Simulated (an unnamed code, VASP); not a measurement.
# ZrS2: VASP beside the unnamed code

```
Zr S
1.0
     0.00000    3.12836    3.12836
     3.12836    0.00000    3.12836
     3.12836    3.12836    0.00000
Zr S
1 2
Direct
  0.00000 0.00000 0.00000
  0.25000 0.25000 0.25000
  0.75000 0.75000 0.75000
```

The cell was built by a generator and needn't be a form met in nature.

Alike in both runs: task single point; functional HSE06; k mesh 4 × 4 × 4; occupations fermi-dirac, width 0.02 eV; no spin polarisation.

|  | VASP | unnamed code |
| --- | --- | --- |
| version | VASP 6.6.1 | unnamed code |
| potentials or method | VASP PAW PBE potentials, release 64 (Zr_sv, S) | plane waves, PAW |
| plane-wave cutoff (eV) | 520 | 420 |
| valence electrons in the cell | 24 | 24 |

|  | VASP | unnamed code | unnamed code less VASP |
| --- | --- | --- | --- |
| pressure (GPa) | -1.5 | -1.3 | +0.14 |

The unnamed code warned: «stress_exchange_threshold_loose».

Caveats: the k mesh is coarse (spacing up to 0.43 Å⁻¹), so the values aren't converged, least of all with exact exchange; the PAW data sets were made with another functional, which shifts forces and pressure a little (VASP). A k mesh can miss the band edges.

How long it took:

|  | VASP | unnamed code |
| --- | --- | --- |
| wall time | not given | 6.3 s |
| run on | 1 core | 4 threads |
| processor | Intel Xeon Platinum 8175M (Skylake/Cascade Lake) | not recorded |
| launch command | `mpirun -np 1 vasp_std > vasp.out` | `dft run input.yaml --threads 4 --pin off --max-ram 3686MiB --backend cpu --events-out ev --progress --plain --runs-dir out` |

Each time is that of a single run on a shared host, so it is rough. A run may also have computed things that aren't shown. The unnamed code was a development build.
